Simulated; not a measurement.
Level of theory: DFT PBE, scalar-relativistic, plane waves, PAW. All cells share a 420 eV cutoff and Γ-centred k meshes spaced about 0.3 Å⁻¹ or finer (0.25 for metals, 2π included). No spin polarisation in the final relaxations.

Temperature and zero-point effects are left out. All come from trial cells, and lower structures may exist.

**Question.** Which of these relaxed structures of Cd₃SnS₄ is the lowest in energy?
A.

```
Cd Sn S
1.0
    -3.04376    3.04376    6.04917
     3.04376   -3.04376    6.04917
     3.04376    3.04376   -6.04917
Cd Sn S
3 1 4
Direct
  0.25000 0.75000 0.50000
  0.50000 0.50000 0.00000
  0.75000 0.25000 0.50000
  0.00000 0.00000 0.00000
  0.13389 0.13389 0.53229
  0.60160 0.60160 0.46771
  0.39840 0.86611 0.00000
  0.86611 0.39840 0.00000
```

B.

```
Cd Sn S
1.0
    -2.80174    2.80174    5.53810
     2.80174   -2.80174    5.53810
     2.80174    2.80174   -5.53810
Cd Sn S
3 1 4
Direct
  0.50000 0.50000 0.00000
  0.75000 0.25000 0.50000
  0.25000 0.75000 0.50000
  0.00000 0.00000 0.00000
  0.00000 0.50000 0.50000
  0.50000 0.00000 0.50000
  0.25832 0.25832 0.00000
  0.74168 0.74168 0.00000
```

C.

```
Cd Sn S
1.0
     4.61364    0.00000    0.00000
    -2.30682    3.99553    0.00000
     0.00000    0.00000   11.32093
Cd Sn S
3 1 4
Cartesian
  2.3068 1.3318 8.5363
  2.3068 1.3318 2.7847
  0.0000 0.0000 0.0000
  0.0000 0.0000 5.6605
  0.0000 0.0000 2.7759
  0.0000 0.0000 8.5450
  2.3068 1.3318 0.0000
  2.3068 1.3318 5.6605
```

**Answer.** A. It has Cd and Sn ordered on zinc blende sites, space group I-42m (No. 121); the next, B, with Cd and Sn ordered on rock salt sites, space group I4/mmm (No. 139), lies 29 meV/atom higher. Counting S atoms around Cd and Sn (those within 1.25 times the shortest such distance or 1.15 times the sum of covalent radii), the lowest has Cd 4, Sn 4 and the next has Cd 6, Sn 6.

With atoms moved at random, I-42m and I4/mmm came back. Without a clear test, and held by symmetry: P-6m2.

Some candidate types were left out of the draw beforehand, so a known form may be missing.

Time and hardware: 6 of the runs behind this (PBE cell relaxation; inputs of 8 atoms) took 52 s to 8 min of wall time each (median 3.1 min), on one thread of Intel Xeon at 2.5 GHz (Skylake/Cascade Lake). Launch command: `dft run input.yaml --threads 1 --pin off --max-ram 2560MiB --backend cpu --events-out ev --progress --plain --runs-dir out`. The hosts were shared, so the times are rough. The program was a development build.
